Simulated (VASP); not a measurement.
Si3Ge:

```
CELL_PARAMETERS angstrom
4.57738 0.00000 0.00000
-2.28869 3.96413 0.00000
0.00000 0.00000 8.12325
ATOMIC_POSITIONS crystal
Si 0.33333 0.66667 0.56000
Si 0.66667 0.33333 0.06000
Si 0.33333 0.66667 0.94000
Si 0.66667 0.33333 0.44000
Si 0.00000 0.00000 0.25000
Si 0.00000 0.00000 0.75000
Ge 0.33333 0.66667 0.25000
Ge 0.66667 0.33333 0.75000
```

The cell was built by a generator and needn't be a form met in nature.

* Program: VASP 6.6.1
* Task: relaxation of cell and atoms
* Functional: PBE
* Potentials or basis: VASP PAW PBE potentials, release 64 (Si, Ge_d)
* Cutoff: 520 eV
* k mesh: 4 × 4 × 2
* Occupations: gaussian, width 0.15 eV
* Spin: no spin polarisation

At the start: pressure -2.6 GPa; volume 18.42 Å³/atom.

Task: How do energy, volume and symmetry change on relaxing?

Result: Over 20 steps the energy falls by 55.7 meV/atom and the volume is 17.37 Å³/atom (-5.7 %); space group P6_3/mmc (No. 194, to 0.05 Å).

The path:
| step | energy change (eV) | largest force (eV/Å) | pressure (GPa) | volume (Å³) |
| --- | --- | --- | --- | --- |
| 1 | 0.0000 | 0.3196 | -2.63 | 147.40 |
| 2 | -0.0765 | 0.2763 | 0.47 | 141.03 |
| 3 | -0.0762 | 0.2770 | -0.08 | 141.33 |
| 4 | -0.0764 | 0.2760 | 0.05 | 141.17 |
| 5 | -0.0962 | 0.2714 | 0.21 | 140.71 |
| 6 | -0.1670 | 0.3584 | -0.60 | 139.31 |
| 7 | -0.3562 | 0.3441 | 0.59 | 136.45 |
| 8 | 0.5310 | 3.1399 | 9.55 | 130.53 |
| 9 | -0.3670 | 0.3533 | 0.70 | 135.96 |
| 10 | -0.3432 | 0.2720 | 4.03 | 133.20 |
| 11 | -0.3941 | 0.2320 | 1.60 | 134.99 |
| 12 | -0.3968 | 0.1603 | 2.32 | 134.55 |
| 13 | -0.4119 | 0.0928 | 2.27 | 135.26 |
| 14 | -0.4125 | 0.3485 | 1.73 | 137.40 |
| 15 | -0.4232 | 0.0393 | 2.00 | 136.17 |
| 16 | -0.4239 | 0.1091 | 1.79 | 136.49 |
| 17 | -0.4380 | 0.0602 | 0.53 | 137.61 |
| 18 | -0.4397 | 0.0519 | 1.16 | 137.80 |
| 19 | -0.4425 | 0.0364 | 0.97 | 138.18 |
| 20 | -0.4459 | 0.0084 | -0.01 | 138.94 |

Final structure:
```
Si Ge
1.0
     4.59786    0.00000    0.00000
    -2.29893    3.98186    0.00000
     0.00000    0.00000    7.58929
Si Ge
6 2
Direct
  0.33333 0.66667 0.59070
  0.66667 0.33333 0.09070
  0.33333 0.66667 0.90930
  0.66667 0.33333 0.40930
  0.00000 0.00000 0.25000
  0.00000 0.00000 0.75000
  0.33333 0.66667 0.25000
  0.66667 0.33333 0.75000
```

Caveat: the k mesh is coarse (spacing up to 0.40 Å⁻¹), so the values aren't converged; the relaxation stopped at a loose force limit of 0.08 eV/Å, so its end isn't a converged minimum.

The PBE cell relaxation behind this (8 atoms in its input) took 5.6 min of wall time on one MPI rank of Intel Xeon Platinum 8375C (Ice Lake). The command was `mpirun -np 1 vasp_std > vasp.out`. The host was shared, so the time is rough.
